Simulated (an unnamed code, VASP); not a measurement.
## Cross-check of Al26N27 (V_Al) between VASP and the unnamed code

Wanted: the spread between two codes on one cell, functional and k mesh. Of the first pair: The cell is taken from a series of runs on this material, whose earlier steps may have relaxed, scaled, displaced or heated it; both programs get it as it stands.

Main program and level: unnamed code; plane waves, with VASP 6.6.1 beside it; r2SCAN.

### Step 1. The starting structure

The cell holds 53 atoms: 26 Al and 27 N. Its edges and angles: a = 8.991 Å, b = 8.991 Å, c = 8.991 Å, α = 60.0°, β = 60.0°, γ = 60.0°. It derives from AlN (AlN (F-43m)). Nearest the centre at fractional (0.333, 0.667, 0.667): N35 at 1.93 Å, N44 at 1.93 Å, N41 at 1.93 Å, N43 at 2.01 Å, Al26 at 2.96 Å, Al13 at 2.96 Å, Al12 at 2.96 Å, Al7 at 2.96 Å. The cell carries charge −1.

Structure file:

```xyz
53
Lattice="0.0000 6.3576 6.3576 6.3576 0.0000 6.3576 6.3576 6.3576 0.0000" Properties=species:S:1:pos:R:3 pbc="T T T"
Al   12.7100    6.3538    6.3575
Al    8.4736    2.1172    6.3573
Al   10.5834    4.2502    6.3795
Al    8.4760    6.3529    2.1305
Al    4.2365    2.1136    2.1231
Al    6.3631    4.2382    2.1249
Al   10.5751    6.3690    4.2691
Al    6.3621    8.4693   10.5844
Al    8.4701    4.2492    4.2627
Al    6.3463    8.4662    2.1260
Al    8.4823    4.2388    8.4612
Al   10.5742    6.3578    8.4456
Al    8.4907    8.4515    4.2682
Al    4.2341    4.2374    4.2267
Al    6.3697    6.3456    4.2604
Al   10.5752    8.4513    6.3448
Al    6.3458    4.2233    6.3366
Al    6.3508   10.5857    4.2437
Al    8.4745    6.3513   10.5827
Al    4.2367    8.4721    4.2359
Al    8.4768   10.5861    6.3572
Al    4.2400    6.3502    6.3571
Al    6.3717    8.4604    6.3788
Al   10.5888   10.5812    8.4839
Al    6.3608    6.3597    8.4623
Al    8.4825    8.4500    8.4454
N     1.0624    1.0564    1.0654
N     3.1827    3.1669    1.0680
N     5.3126    5.2927    1.0703
N     3.1847    1.0617    3.1822
N     5.3010    3.1774    3.1783
N     7.4183    5.2949    3.1863
N     5.3145    1.0653    5.2918
N     7.4123    3.1647    5.2938
N     9.5992    5.2385    5.2576
N     1.0642    3.1662    3.1918
N     3.1795    5.2932    3.1729
N     5.2967    7.3999    3.1872
N     3.1877    3.1895    5.2918
N     5.2864    5.2885    5.2931
N     7.3559    7.4768    5.2527
N     5.2879    3.1655    7.4173
N     7.3025    5.1808    7.4951
N     9.6028    7.4769    7.4542
N     1.0626    5.2969    5.2990
N     3.1757    7.4102    5.3007
N     5.2959    9.5320    5.3162
N     3.1790    5.2967    7.4226
N     5.2892    7.4173    7.4253
N     7.4166    9.5450    7.4271
N     5.2883    5.2996    9.5502
N     7.4169    7.4140    9.5303
N     9.5222    9.5325    9.5455
```

### Step 2. The unnamed code: single point, r2SCAN, pair 1

The unnamed code runs on its PAW soft_1 files.

A single point takes one fixed geometry, so differences don't come from the geometry; what else differs is listed under the comparison.

input.yaml

```yaml
crystal:
  checkpoint: "../qm1.relax_smeared.run"
  host: checkpoint
total_charge: -1
basis:
  ecutwfc: 500
  xc_grid: 2
hamiltonian:
  xc: r2scan
  pseudopotentials: { kind: paw, paw: { folder: soft_1 } }
kpoints:
  mp_grid: { grid: [2, 2, 2], shift: [0.5, 0.5, 0.5] }
scf:
  occupations: { method: fermi_dirac, width: 0.01 }
  max_iter: 60
output:
  forces: true
  eigenvalues: true
  charged_corrections:
    epsilon: 4.64
    static_epsilon: 8.51
    defect_position: [0.333333, 0.666667, 0.666667]
  eigenstates: { localisation: true }
  populations: true
  band_densities: [{ bands: [v1, v1] }, { bands: [c1, c1] }]
  write_density: true
  write_potential: true
  volumetric_format: npy
checkpoint:
  read: "../qm1.relax_smeared.run"
  write: "../qm1.point.run"
  compress: false
  write_wavefunctions: false
  write_every: 100000
```

Launch:

```bash
$ dft run input.yaml --threads 8 --pin off --max-ram 15073MiB --backend cpu --events-out ev --progress --plain --runs-dir out
```

Numbers of over 12 decimals in the logs are rounded to 6 here.

Log:

```text
crystal.checkpoint: the structure is that of <dir>, a `relax` run, at its step 10: its result, under r2scan at a charge of -1 e; 53 atoms read, 0 with a starting moment; crystal.structure_sha256 for this input is
Engine: dft, aarch64-unknown-linux-gnu
Pseudopotentials: kind: paw
Pseudopotential: Al, paw, valence charge 3, recommended cutoff 500 eV (meta_gga), soft_1/Al.paw
Pseudopotential: N, paw, valence charge 5, recommended cutoff 500 eV (meta_gga), soft_1/N.paw
Functional definition: r2SCAN
  parameter k0 = 0.174
  parameter k1 = 0.065
  parameter a1 = 4.9479
  exchange = r2scan_x(k0 = k0, k1 = k1, a1 = a1)
  correlation = r2scan_c
Crystal: 53 atoms, lattice volume = 513.928 Å³
Basis set: ecut = 500 eV, 13107 PW (Γ), exchange–correlation on 144×144×144 points (8 copies of the dense FFT grid, shifted against one another)
Bands: 160, of which v1, the nominal top of the filled ones, is band 107 counted from 1 (106 counted from 0)
Symmetry: 1 space group operations
Space group: P1 (ITA 1), of the structure as read, at distance tolerance 8.0e-5 Å
k-points: 4 of 8 (time reversal used)
Non-local potential: Al, projectors of the file, l = 0: 2, l = 1: 2, l = 2: 1
Non-local potential: N, projectors of the file, l = 0: 2, l = 1: 2, l = 2: 1
PAW form: soft (Blöchl's): semilocal exchange-correlation on the pseudo side does not see the compensation charge
PAW frozen core: Al, regenerated for the run's functional (the file was generated under x = pbe(κ = 0.804, μ = 0.219515), c = pbe(β = 0.066725))
PAW frozen core: N, regenerated for the run's functional (the file was generated under x = pbe(κ = 0.804, μ = 0.219515), c = pbe(β = 0.066725))
PAW one-centre angular grid: Al, 302 points (default); XC on 160 Gauss nodes
PAW one-centre angular grid: N, 302 points (default); XC on 160 Gauss nodes
Initial density: read from a saved state, or passed on in memory by an earlier SCF of this step, an earlier step, the calling program or the single point that the run made first
Stability of the state it starts from, as read at its close in the unpolarized treatment: not read negative (Ritz values of 1 − χ₀K, real part plus size of imaginary part, from 1.0 to 1.2, by its mixing steps under no symmetry)
Initial wavefunctions: pseudopotential atomic-orbital guess — the wavefunctions supplied were not used: k-point sampling differs
Functional: x = r2scan, c = r2scan; τ floored in thin density (d = 2e-4 eV/Å³)
iter 1 solved again at ethr=1.50e-3 eV; its pass at ethr=3.10e-3 eV (dr2=3.20e0 eV) is discarded
SCF iter   1: F=—  HF=-24505.396696 eV  |F-HF|=—  |Δ(HF+E_count)|=         —  Δρ=1.87e-2  dr2=3.16e0  dr2_τ=1.03e-1  ethr=1.50e-3  ⟨swp⟩=8.2  Hψ=3983  notcnv=0
preconditioner: auto → Kerker (q_TF=auto, 2.358 Å⁻¹)  [metal: Δε(μ)=0.016 eV  Ē_g=14.771 eV  σ=0.010 eV  W_gap=0.37  n_scr=112 (ndim 8)  ℏωp=24.0 eV  f_vac=0.000  D(μ)=21.86/eV (n_scr^D=168)]
SCF iter   2: F=—  HF=-24505.739026 eV  |F-HF|=—  |Δ(HF+E_count)|=   3.42e-1  Δρ=2.10e-2  dr2=2.83e0  dr2_τ=3.80e-1  ethr=1.48e-3  ⟨swp⟩=2.0  Hψ=881  notcnv=0  defer=141
preconditioner: auto → Resta (q_TF=auto, 2.358 Å⁻¹)  ε∞=3.6  [insulator: Δε(μ)=0.025 eV  Ē_g=14.791 eV  σ=0.010 eV  W_gap=0.55  n_scr=112 (ndim 8)  ℏωp=24.0 eV  f_vac=0.000  D(μ)=22.89/eV (n_scr^D=180)  ε∞_Penn≈3.6]
SCF iter   3: F=—  HF=-24505.435976 eV  |F-HF|=—  |Δ(HF+E_count)|=   3.03e-1  Δρ=1.50e-2  dr2=1.66e0  dr2_τ=4.56e-2  ethr=1.32e-3  ⟨swp⟩=2.0  Hψ=540  notcnv=0  defer=151
SCF iter   4: F=—  HF=-24505.336835 eV  |F-HF|=—  |Δ(HF+E_count)|=   9.91e-2  Δρ=1.34e-2  dr2=1.46e0  dr2_τ=5.53e-2  ethr=7.74e-4  ⟨swp⟩=1.5  Hψ=525  notcnv=0  defer=141
SCF iter   5: F=—  HF=-24505.313965 eV  |F-HF|=—  |Δ(HF+E_count)|=   2.29e-2  Δρ=1.43e-2  dr2=1.79e0  dr2_τ=5.99e-2  ethr=6.82e-4  ⟨swp⟩=1.2  Hψ=528  notcnv=0  defer=96
SCF iter   6: F=—  HF=-24505.277239 eV  |F-HF|=—  |Δ(HF+E_count)|=   3.67e-2  Δρ=2.22e-3  dr2=3.95e-2  dr2_τ=7.29e-3  ethr=6.82e-4  ⟨swp⟩=1.0  Hψ=665  notcnv=0  defer=3
SCF iter   7: F=—  HF=-24505.281529 eV  |F-HF|=—  |Δ(HF+E_count)|=   4.29e-3  Δρ=5.51e-3  dr2=2.54e-1  dr2_τ=9.67e-3  ethr=1.85e-5  ⟨swp⟩=2.0  Hψ=458  notcnv=0  defer=186
SCF iter   8: F=—  HF=-24505.278719 eV  |F-HF|=—  |Δ(HF+E_count)|=   2.81e-3  Δρ=3.63e-3  dr2=1.11e-1  dr2_τ=8.94e-4  ethr=1.85e-5  ⟨swp⟩=1.0  Hψ=454  notcnv=0  defer=186
SCF iter   9: F=—  HF=-24505.277227 eV  |F-HF|=—  |Δ(HF+E_count)|=   1.49e-3  Δρ=1.53e-3  dr2=1.98e-2  dr2_τ=1.30e-3  ethr=1.85e-5  ⟨swp⟩=1.0  Hψ=454  notcnv=0  defer=186
SCF iter  10: F=—  HF=-24505.277091 eV  |F-HF|=—  |Δ(HF+E_count)|=   1.36e-4  Δρ=1.17e-3  dr2=1.18e-2  dr2_τ=1.21e-4  ethr=9.26e-6  ⟨swp⟩=1.0  Hψ=454  notcnv=0  defer=186
SCF iter  11: F=—  HF=-24505.276897 eV  |F-HF|=—  |Δ(HF+E_count)|=   1.94e-4  Δρ=7.33e-5  dr2=4.17e-5  dr2_τ=9.93e-6  ethr=5.50e-6  ⟨swp⟩=1.0  Hψ=454  notcnv=0  defer=186
[...]
atom  43  N     -0.06109393    -0.06813285    -0.04920581
  atom  44  Al     0.07394277     0.05621767     0.06075765
  atom  45  N     -0.08197522    -0.02528000    -0.04233485
  atom  46  Al     0.05495356    -0.03187842    -0.00147522
  atom  47  N     -0.00341737    -0.06206072    -0.03642444
  atom  48  Al     0.11269327     0.13713030     0.07576192
  atom  49  N     -0.03613295    -0.02756107    -0.07178067
  atom  50  Al     0.04188739    -0.05523773     0.03139038
  atom  51  N     -0.00461332    -0.01502319    -0.05300397
  atom  52  Al    -0.11798824     0.07204728     0.11474086
  atom  53  N     -0.02295103    -0.10818033    -0.09220518
  max |Σ_I F_I| component: 2.23e-3 eV/Å
--- Charged-cell corrections in eV (Makov–Payne, q = -1.000 e, ε = 4.640 of the electrons, 8.510 with the ions) ---
  F (periodic)     = -24505.277197  (uncorrected; the corrections below are reported, never added to it)
  E_corr1          = +0.559512  (monopole, q²α_M/2εL)
  F Makov-Payne    = n/a  (the rows are of the electrons' constant alone; dft place-levels tells what screens the charge)
  no potential alignment in this run, which stands beside a crystal: run the host's input off dft write-host-input, and read the two finished runs by dft place-levels (neither reads a slab, a wire or a sheet, whose cell leaves a vacuum)
--- Band table (eV) ---
  k-point 0: bands = [... 103 lower, 7.1396, 7.1427, 8.1753, 8.3863, 8.4005, 12.6704, 12.7378, 12.7505, ... 49 higher]
  k-point 1: bands = [... 103 lower, 7.0580, 7.1653, 7.7160, 8.3346, 8.3494, 11.9142, 12.9053, 12.9607, ... 49 higher]
  k-point 2: bands = [... 103 lower, 7.0603, 7.1631, 7.6985, 8.3237, 8.3683, 11.9163, 12.9141, 12.9555, ... 49 higher]
  k-point 3: bands = [... 103 lower, 7.0605, 7.1628, 7.6957, 8.3264, 8.3671, 11.9164, 12.9150, 12.9549, ... 49 higher]
--- Löwdin populations: 53 sites ---
  site symbol       q [e]
     0     Al      1.8571
     1      N      6.0898
     2     Al      1.8558
     3      N      6.0984
     4     Al      1.8669
     5      N      6.0977
     6     Al      1.8567
     7      N      6.0978
     8     Al      1.8602
     9      N      6.0939
    10     Al      1.8594
    11      N      6.0975
    12     Al      1.8666
    13      N      6.0978
    14     Al      1.8598
    15      N      6.0983
    16     Al      1.8621
    17      N      5.9301
    18     Al      1.8605
    19      N      6.0642
    20     Al      1.8620
    21      N      6.0958
    22     Al      1.8650
    23      N      6.0782
[...]
45     Al      1.8665
    46      N      6.0977
    47     Al      1.8606
    48      N      6.0643
    49     Al      1.8621
    50      N      6.0958
    51     Al      1.8649
    52      N      6.0788
  spilling = 0.008417 (of n_electrons = 214.000000)
--- Band densities, each state counted as filled ---
  window                                       electrons  max residual (eV)  cut levels
  bands: [v1, v1]                               2.000000             6.8e-8           0
  bands: [c1, c1]                               2.000000             5.0e-8           0
```

The job ended after 58 s (8 threads of Arm Neoverse N1, shared host; peak memory 2.4 GiB).

The column dr2 measures how far the density is from self-consistency, as an energy; F and HF (Harris–Foulkes) agree once it is small.

### Step 3. VASP: single point, r2SCAN, pair 1

The same cell, functional, mesh and smearing now go to VASP, with its own data sets.

Lines of VASP's logs that name or quote its potential files are left out.

INCAR

```
SYSTEM = Al26N27
PREC = Accurate
ENCUT = 580
EDIFF = 1E-06
NELM = 120
ISMEAR = -1
SIGMA = 0.01
LREAL = Auto
ALGO = Normal
METAGGA = R2SCAN
LASPH = .TRUE.
NELECT = 214
NBANDS = 144
LORBIT = 11
LWAVE = .FALSE.
LCHARG = .FALSE.
ISIF = 2
ISYM = 0
GGA_COMPAT = .FALSE.
LMIXTAU = .TRUE.
KPAR = 4
```

POSCAR

```
Al26N27
1.0
    0.0000000000      6.3575641672      6.3575641672
    6.3575641672      0.0000000000      6.3575641672
    6.3575641672      6.3575641672      0.0000000000
Al N
26 27
Direct
    0.0001001643      0.9998896861      0.9993021435
    0.0000742370      0.9998874575      0.3329536358
    0.0036361269      0.9998183595      0.6648825425
    0.0005806175      0.3345285880      0.9986816682
    0.0000170407      0.3339291038      0.3324419198
    0.0000020320      0.3342282314      0.6666353844
    0.0049556758      0.6665472796      0.9968410765
    0.9981496649      0.6667096107      0.3340116683
    0.0032846874      0.6672058982      0.6650820574
    0.3339225025      0.0004817443      0.9977506942
    0.3317095546      0.9991815718      0.3350259912
    0.3326103898      0.9958278628      0.6674203663
    0.3326036507      0.3387579976      0.9967621021
    0.3326712038      0.3321547651      0.3338368968
    0.3331772467      0.3369599168      0.6649446332
    0.3319625660      0.6660337959      0.9973651725
    0.3314254707      0.6652770083      0.3328730908
    0.6668133845      0.0006936200      0.9982348220
    0.6653071976      0.9992700051      0.3337059108
    0.6662412733      0.0000435249      0.6663585196
    0.6658610272      0.3340885445      0.9992586009
    0.6659164871      0.3340102983      0.3329195385
    0.6659351443      0.3374031426      0.6648224007
    0.6666309334      0.6678291377      0.9977095239
    0.6654424580      0.6656104952      0.3348922226
    0.6616509857      0.6667523988      0.6674778375
    0.0833184472      0.0842679594      0.0828445403
    0.0827441497      0.0852390802      0.4153847929
    0.0826152965      0.0857422446      0.7498948126
    0.0833052997      0.4172350760      0.0836883539
    0.0829484356      0.4169705972      0.4168419808
    0.0835953618      0.4175854622      0.7492554303
    0.0819986393      0.7503685514      0.0855672072
    0.0822755043      0.7503985768      0.4155108652
    0.0705434089      0.7564406226      0.7534403639
    0.4163452878      0.0857098893      0.0816810463
    0.4157673134      0.0833026309      0.4168097534
    0.4160782873      0.0852518427      0.7478755015
    0.4163242318      0.4160321852      0.0853681519
    0.4164432635      0.4161181271      0.4153944769
    0.4226172885      0.4035979550      0.7534304060
    0.4164246654      0.7502608634      0.0814917145
    0.4226027449      0.7563305374      0.3923077023
    0.4190561299      0.7534368485      0.7570119300
    0.7497611635      0.0837417391      0.0834023508
    0.7499124127      0.0838532267      0.4156673507
    0.7512549019      0.0849531331      0.7480568187
    0.7503124514      0.4172135525      0.0828172267
    0.7513385966      0.4166090111      0.4153444333
    0.7514985750      0.4167241100      0.7498595847
    0.7519724273      0.7502031382      0.0816151483
    0.7492982483      0.7497525269      0.4168738823
    0.7515329674      0.7499131351      0.7478694769
```

KPOINTS

```
Points of the shifted mesh
8
Reciprocal
 0.2500000000  0.2500000000  0.2500000000 1
 0.2500000000  0.2500000000  0.7500000000 1
 0.2500000000  0.7500000000  0.2500000000 1
 0.2500000000  0.7500000000  0.7500000000 1
 0.7500000000  0.2500000000  0.2500000000 1
 0.7500000000  0.2500000000  0.7500000000 1
 0.7500000000  0.7500000000  0.2500000000 1
 0.7500000000  0.7500000000  0.7500000000 1
```

The projector-augmented-wave data sets are Al and N (PBE family, release 64).

Launch:

```bash
$ mpirun -np 8 vasp_std
```

Log:

```text
[banner, memory and clock lines left out]
running    8 mpi-ranks, on    1 nodes
[...]
|                                                                             |
|           W    W    AA    RRRRR   N    N  II  N    N   GGGG   !!!           |
|           W    W   A  A   R    R  NN   N  II  NN   N  G    G  !!!           |
|           W    W  A    A  R    R  N N  N  II  N N  N  G       !!!           |
|           W WW W  AAAAAA  RRRRR   N  N N  II  N  N N  G  GGG   !            |
|           WW  WW  A    A  R   R   N   NN  II  N   NN  G    G                |
|           W    W  A    A  R    R  N    N  II  N    N   GGGG   !!!           |
|                                                                             |
|     For optimal performance we recommend to set                             |
|       NCORE = 2 up to number-of-cores-per-socket                            |
|     NCORE specifies how many cores store one orbital (NPAR=cpu/NCORE).      |
|     This setting can greatly improve the performance of VASP for DFT.       |
[...]
DAV:   5    -0.608440044321E+03   -0.27352E-01   -0.27336E-01  2824   0.151E+00BRMIX: very serious problems
 the old and the new charge density differ
 old charge density:   213.00000 new  214.00000
BRMIX: very serious problems
 the old and the new charge density differ
 old charge density:   213.00000 new  214.00000
BRMIX: very serious problems
 the old and the new charge density differ
 old charge density:   213.00000 new  214.00000
BRMIX: very serious problems
 the old and the new charge density differ
 old charge density:   213.00000 new  214.00000
    0.486E+01
DAV:   6    -0.507532519643E+03    0.10091E+03   -0.22661E+02  2616   0.344E+01    0.238E+01
DAV:   7    -0.489645784443E+03    0.17887E+02   -0.68002E+01  2848   0.151E+01    0.154E+01
DAV:   8    -0.490233688815E+03   -0.58790E+00   -0.64729E+00  2776   0.920E+00    0.101E+01
DAV:   9    -0.490685841026E+03   -0.45215E+00   -0.21537E+01  2736   0.894E+00    0.899E+00
[...]
DAV:  39    -0.490071308025E+03    0.24236E-05   -0.10424E-05  1720   0.339E-03    0.520E-03
DAV:  40    -0.490071309081E+03   -0.10564E-05   -0.27632E-06  1344   0.252E-03    0.844E-03
DAV:  41    -0.490071309126E+03   -0.44216E-07   -0.35443E-06  1344   0.215E-03
   1 F= -.49007131E+03 E0= -.49006463E+03  d E =-.133660E-01
```

OUTCAR, selected parts (step 3):

```text
  Total       83.4656466     83.4138559     82.5125553     -0.1726054     -0.6141095     -0.5722191
  in kB      260.2052724    260.0438141    257.2339974     -0.5380997     -1.9144946     -1.7839007
  external PRESSURE =     259.1610280 kB  Pullay stress =       0.0000000 kB

 POSITION                                       TOTAL-FORCE (eV/Angst)
 -----------------------------------------------------------------------------------
     12.70999      6.35376      6.35750         0.066566      0.048757      0.037368
      8.47362      2.11725      6.35732         0.056570      0.077048      0.063287
     10.58344      4.25015      6.37953        -0.022558      0.052647      0.014544
      8.47597      6.35287      2.13048         0.063376      0.061273      0.072555
      4.23650      2.11363      2.12308         0.035494      0.033464      0.035161
      6.36305      4.23819      2.12489         0.043040      0.043266      0.076463
     10.57510      6.36899      4.26912         0.060245     -0.043957     -0.012331
      6.36215      8.46930     10.58445         0.049611      0.057478      0.039305
      8.47011      4.24918      4.26269         0.026876      0.110224      0.126895
      6.34633      8.46620      2.12600         0.132657      0.112018      0.076815
      8.48231      4.23881      8.46123        -0.057720      0.030068      0.049473
     10.57421      6.35776      8.44563         0.085339     -0.138319      0.127615
      8.49065      8.45153      4.26822        -0.044529      0.065172     -0.017646
      4.23408      4.23737      4.22667         0.055007      0.052443      0.038449
[...]
-----------------------------------------------------------------------------------
    total drift:                               -0.019585     -0.065263      0.015719

  FREE ENERGIE OF THE ION-ELECTRON SYSTEM (eV)
  ---------------------------------------------------
  free  energy   TOTEN  =      -490.0713091256 eV

  energy  without entropy=     -490.0579431550  energy(sigma->0) =     -490.06462614

[... 1 further part left out ...]
```

The run ends at a pressure of 25.92 GPa, with forces up to 0.32 eV/Å.

### Step 4. Side by side

Known differences besides the potentials themselves: VASP keeps PBE cores, the unnamed code makes them for the functional; the cutoff is 500 eV in the unnamed code and 580 eV in VASP (PREC = Accurate, projectors in real space). Total energies have different zeros and are not compared.

Forces on 7 of the 53 atoms, those with the largest forces and the largest differences (eV/Å; atoms numbered as in POSCAR):

```tsv
atom	unnamed code x, y, z	VASP x, y, z
Al10	0.131, 0.111, 0.077	0.133, 0.112, 0.077
Al12	0.076, -0.125, 0.121	0.085, -0.138, 0.128
Al16	0.148, 0.150, -0.142	0.160, 0.163, -0.162
Al24	0.113, 0.137, 0.076	0.115, 0.137, 0.076
Al26	-0.118, 0.072, 0.115	-0.130, 0.082, 0.123
N43	0.206, 0.212, -0.092	0.212, 0.219, -0.092
N44	-0.168, -0.145, 0.038	-0.178, -0.152, 0.034
```

The forces differ by 4.9 meV/Å r.m.s., which is 6.6 % of the r.m.s. force of 0.074 eV/Å (both taken over all components). The cell carries a charge of -1 e against a uniform background, so its pressure also hangs on how the neutralising background is counted, and in a defect's cell a gap may be the spacing between its levels.

(Continued in part 2 of 3.)

[Lines on the potential files, build, host, timing and source positions are cut from VASP's logs without a mark.]

[Logs are printed without paths, hosts, clocks, repeated set-up lines and the standing remarks that a program may print on its own settings, such as how far it seeks lower states.]

[Hosts, paths, dates, database ids (printed as entryN), source tags and the programs' standing remarks are cut or masked in the printed files.]

[VASP runs that did not converge can be left out without a line of their own.]
